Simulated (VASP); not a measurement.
## VASP 6.6.1 run: SnS

INCAR

```
LWAVE = .FALSE.
ISIF = 2
NSW = 0
LCHARG = .FALSE.
ENCUT = 520
LREAL = .FALSE.
EDIFF = 1E-7
GGA = PE
LASPH = .TRUE.
IBRION = -1
SIGMA = 0.1
ISMEAR = 0
NELM = 61
NBANDS = 17
PREC = Accurate
```

KPOINTS

```
KPOINTS created by Atomic Simulation Environment
0
Gamma
8 8 8
0 0 0
```

POSCAR

```
Sn S
 1.0000000000000000
    -0.0399207446000000    2.8926801278999998    2.8926801278999998
     2.8926801278999998   -0.0399207446000000    2.8926801278999998
     2.8926801278999998    2.8926801278999998   -0.0399207446000000
 Sn  S
   1   1
Cartesian
  0.0000000000000000  0.0000000000000000  0.0000000000000000
  2.8727197555999999  2.8727197555999999  2.8727197555999999
```

The recommended PBE PAW datasets give the neutral cell 20 valence electrons.

Command

```
mpirun -np 1 vasp_std
```

OSZICAR

```
N       E                     dE             d eps       ncg     rms          rms(c)
DAV:   1     0.133310941202E+03    0.13331E+03   -0.99375E+03  2257   0.148E+03
DAV:   2     0.400848965121E+01   -0.12930E+03   -0.12497E+03  2380   0.356E+02
DAV:   3    -0.876603944575E+01   -0.12775E+02   -0.12667E+02  2697   0.961E+01
DAV:   4    -0.911127722154E+01   -0.34524E+00   -0.34484E+00  2789   0.165E+01
DAV:   5    -0.912177059709E+01   -0.10493E-01   -0.10493E-01  3161   0.278E+00    0.571E+00
DAV:   6    -0.877612055470E+01    0.34565E+00   -0.96959E-01  3208   0.547E+00    0.376E+00
DAV:   7    -0.877836595994E+01   -0.22454E-02   -0.10639E-01  2621   0.153E+00    0.198E+00
DAV:   8    -0.878050301450E+01   -0.21371E-02   -0.12489E-02  2657   0.958E-01    0.200E-01
DAV:   9    -0.878019880462E+01    0.30421E-03   -0.21699E-03  3224   0.333E-01    0.684E-02
DAV:  10    -0.878035424523E+01   -0.15544E-03   -0.30547E-04  2535   0.978E-02    0.213E-02
DAV:  11    -0.878036140580E+01   -0.71606E-05   -0.14681E-05  3087   0.323E-02    0.654E-03
DAV:  12    -0.878036173077E+01   -0.32497E-06   -0.15760E-06  2836   0.165E-02    0.314E-03
DAV:  13    -0.878036163244E+01    0.98330E-07   -0.90091E-08  2195   0.307E-03
   1 F= -.87803616E+01 E0= -.87803599E+01  d E =-.347109E-05
```

From OUTCAR

```
k-points           NKPTS =     65   k-points in BZ     NKDIM =     65   number of bands    NBANDS=     17

   NELECT =      20.0000    total number of electrons

   dimension x,y,z NGX =    30 NGY =   30 NGZ =   30
   dimension x,y,z NGXF=    60 NGYF=   60 NGZF=   60

  energy-cutoff  :      520.00
  volume of cell :       49.41
      direct lattice vectors                 reciprocal lattice vectors
    -0.039920745  2.892680128  2.892680128    -0.169312463  0.171681775  0.171681775
     2.892680128 -0.039920745  2.892680128     0.171681775 -0.169312463  0.171681775
     2.892680128  2.892680128 -0.039920745     0.171681775  0.171681775 -0.169312463

 k-points in reciprocal lattice and weights: KPOINTS created by Atomic Simulation Env
   0.00000000  0.00000000  0.00000000       0.002
   0.12500000  0.00000000  0.00000000       0.012
   0.25000000  0.00000000  0.00000000       0.012
   0.37500000  0.00000000  0.00000000       0.012
   0.50000000  0.00000000  0.00000000       0.006
   0.12500000  0.12500000  0.00000000       0.012
   0.25000000  0.12500000  0.00000000       0.023
   0.37500000  0.12500000  0.00000000       0.023
   ...

 E-fermi :   6.7387

 k-point     1 :       0.0000    0.0000    0.0000
  band No.  band energies     occupation
      1     -15.1927      2.00000
      2     -15.1923      2.00000
      3     -15.1923      2.00000
      4     -15.1824      2.00000
      5     -15.1824      2.00000
      6      -7.4635      2.00000
      7       1.5877      2.00000
      8       3.8492      2.00000
      9       3.8492      2.00000
     10       4.0052      2.00000
     11      11.2071      0.00000
     12      11.2307      0.00000
     13      11.2307      0.00000
     14      12.3483      0.00000
     15      12.3483      0.00000
     16      12.6359      0.00000
     17      14.6508      0.00000

 k-point     2 :       0.1250    0.0000    0.0000
  band No.  band energies     occupation
      1     -15.1921      2.00000
      2     -15.1918      2.00000
      3     -15.1904      2.00000
      4     -15.1829      2.00000
      5     -15.1819      2.00000
      6      -7.3415      2.00000
      7       0.8862      2.00000
      8       3.8727      2.00000
      9       4.0008      2.00000
     10       4.4582      2.00000
     11      10.1589      0.00000
     12      10.3782      0.00000
     13      10.3981      0.00000
     14      12.5856      0.00000
     15      12.7414      0.00000
     16      13.0035      0.00000
     17      15.7607      0.00000

 k-point     3 :       0.2500    0.0000    0.0000
  band No.  band energies     occupation
      1     -15.1933      2.00000
      2     -15.1921      2.00000
      3     -15.1883      2.00000
      4     -15.1803      2.00000
      5     -15.1780      2.00000
      6      -7.0097      2.00000
      7      -0.3156      2.00000
      8       3.9457      2.00000
      9       4.0508      2.00000
     10       5.3530      2.00000
     11       8.7477      0.00000
     12       9.1427      0.00000
     13       9.1992      0.00000
     14      12.9054      0.00000
     15      13.6795      0.00000
     16      13.9664      0.00000
     17      17.9428      0.00000

 ...

  Total        0.1508777      0.1508777      0.1508777      0.0824231      0.0824231      0.0824231
  in kB        4.8922244      4.8922244      4.8922244      2.6725783      2.6725783      2.6725783
  external PRESSURE =       4.8922244 kB  Pullay stress =       0.0000000 kB

 POSITION                                       TOTAL-FORCE (eV/Angst)
 -----------------------------------------------------------------------------------
      0.00000      0.00000      0.00000         0.000000      0.000000      0.000000
      2.87272      2.87272      2.87272         0.000000     -0.000000     -0.000000
 -----------------------------------------------------------------------------------
    total drift:                               -0.000000      0.000000      0.000000

  FREE ENERGIE OF THE ION-ELECTRON SYSTEM (eV)
  ---------------------------------------------------
  free  energy   TOTEN  =        -8.7803616324 eV

  energy  without entropy=       -8.7803581613  energy(sigma->0) =       -8.78035990
```

It converged. Results: gap between bands v and c on the k mesh 0.44 eV; least direct gap on the k mesh 0.57 eV; pressure 0.5 GPa. Band v is the last that the valence electrons fill when counted band by band, and c is the next.

On sound settings PBE gives a gap of 0.44 eV on its mesh and a pressure of 0.5 GPa for the intended cell.

The run took about 36 s on one core of a shared host (Intel Xeon Platinum 8488C) and held 0.2 GiB at most.
